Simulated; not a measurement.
Relaxation: NiO

Input:

```yaml
crystal:
  lattice:
    - [0.0, 2.11802964, 2.11802964]
    - [2.11802964, 0.0, 2.11802964]
    - [2.11802964, 2.11802964, 0.0]
  atoms:
    - { symbol: Ni, position: [0.014206445, 0.990110533, 0.975235432] }
    - { symbol: O, position: [0.503702362, 0.501302998, 0.492274987] }
kpoints:
  mp_grid: { grid: [7, 7, 7], shift: [0.0, 0.0, 0.0] }
magnetization:
  noncollinear: true
  spin_orbit: true
scf:
  occupations: { method: fermi_dirac }
  lower_state_search: "off"
hamiltonian:
  pseudopotentials: { kind: paw_fr }
  xc: pbe
  hubbard:
    projectors: all-electron-ortho-atomic
    sites: [{ species: Ni, l: d, u_eff: 6.52 }]
basis:
  ecutwfc: 420
  fft_grid_basis: typed
relax:
  max_steps: 60
  cell: { p_target: 0.0 }
  f_tol: 0.03
output:
  forces: true
  stress: true
  eigenvalues: true
  bader: true
  populations: true
  elf: true
  write_potential: true
  volumetric_format: npy
  dos:
    e_range: [-12, 8]
    de: 0.05
    projected: { site_lists: { Ni: [Ni], O: [O] } }
    method: { smearing: { sigma: 0.1, scheme: gaussian } }
  write_density: true
checkpoint:
  read: saved_state
```

Run with:

```bash
dft run input.yaml --threads 2 --pin off --max-ram 2560MiB --backend cpu --events-out ev --progress --plain --runs-dir out
```

Origin of the cell: a known structure type with other elements, at an estimated volume, so it need not be a known compound.

The smearing width isn't typed, so it takes its default of 0.1 eV.

The saved state is a converged single point of the same cell.

Steps («new basis» is an SCF on plane waves selected anew at the same cell):

| step | ΔF (meV/atom) | max force component (eV/Å) | P (GPa) | volume (Å³) | SCF iterations | step was |
| --- | --- | --- | --- | --- | --- | --- |
| 1 | 0.0 | 0.295 | 1.84 | 19.00 | 10 | accepted |
| 2 | -1.5 | 0.243 | 0.88 | 19.09 | 7 | accepted |
| 3 | -4.3 | 0.065 | 0.02 | 19.15 | 8 | accepted |
| 4 | -4.7 | 0.006 | -0.11 | 19.16 | 7 | accepted |
| 5 | -4.7 | 0.002 | 0.04 | 19.14 | 5 | accepted |
| 6 | -4.7 | 0.000 | 0.00 | 19.15 | 59 | accepted |
| 7 | -4.7 | 0.004 | -0.08 | 19.16 | 6 | rejected |
| 8 | -4.7 | 0.000 | 0.00 | 19.15 | 128 | accepted |
| 9 | -4.7 | 0.003 | -0.04 | 19.15 | 4 | accepted |
| 10 | -4.8 | 0.000 | 0.00 | 19.15 | 6 | accepted |
| 11 | -5.1 | 0.000 | 0.04 | 19.15 | 54 | new basis |
| 12 | -5.1 | 0.000 | 0.00 | 19.15 | 5 | accepted |
| 13 | -5.1 | 0.000 | 0.00 | 19.15 | 52 | new basis |

Step 1, with forces in eV/Å:

```xyz
2
Lattice="0.000 2.118 2.118 2.118 0.000 2.118 2.118 2.118 0.000" Properties=species:S:1:pos:R:3:forces:R:3 pbc="T T T" step=1
Ni    4.163    2.096    2.127    0.295    0.056    0.002
O     2.104    2.110    2.129   -0.295   -0.056   -0.002
```

Step 2, with forces in eV/Å:

```xyz
2
Lattice="-0.007 2.118 2.118 2.119 -0.008 2.119 2.116 2.116 -0.005" Properties=species:S:1:pos:R:3:forces:R:3 pbc="T T T" step=2
Ni    4.166    2.086    2.124    0.243    0.048    0.003
O     2.096    2.104    2.127   -0.243   -0.048   -0.003
```

Step 3, with forces in eV/Å:

```xyz
2
Lattice="-0.018 2.117 2.117 2.118 -0.020 2.119 2.109 2.110 -0.011" Properties=species:S:1:pos:R:3:forces:R:3 pbc="T T T" step=3
Ni    4.177    2.072    2.118    0.065    0.021    0.004
O     2.068    2.090    2.123   -0.065   -0.021   -0.004
```

Step 4, with forces in eV/Å:

```xyz
2
Lattice="-0.012 2.120 2.120 2.120 -0.013 2.122 2.114 2.115 -0.007" Properties=species:S:1:pos:R:3:forces:R:3 pbc="T T T" step=4
Ni    4.190    2.086    2.124    0.006    0.006    0.003
O     2.068    2.096    2.128   -0.006   -0.006   -0.003
```

Step 13, with forces in eV/Å:

```xyz
2
Lattice="-0.011 2.118 2.119 2.118 -0.011 2.119 2.118 2.118 -0.010" Properties=species:S:1:pos:R:3:forces:R:3 pbc="T T T" step=13
Ni    4.192    2.092    2.119    0.000    0.000    0.000
O     2.069    2.097    2.124    0.000    0.000    0.000
```

| Item | Value |
| --- | --- |
| Free energy lowered by | 5.1 meV/atom |
| Volume change | 0.79 % |
| Final pressure | 0.00 GPa |
| Relaxation steps listed | 13 |

Time: 24 min on 2 threads of Arm Neoverse N1 (shared host), peak memory 0.75 GiB, from a saved density.
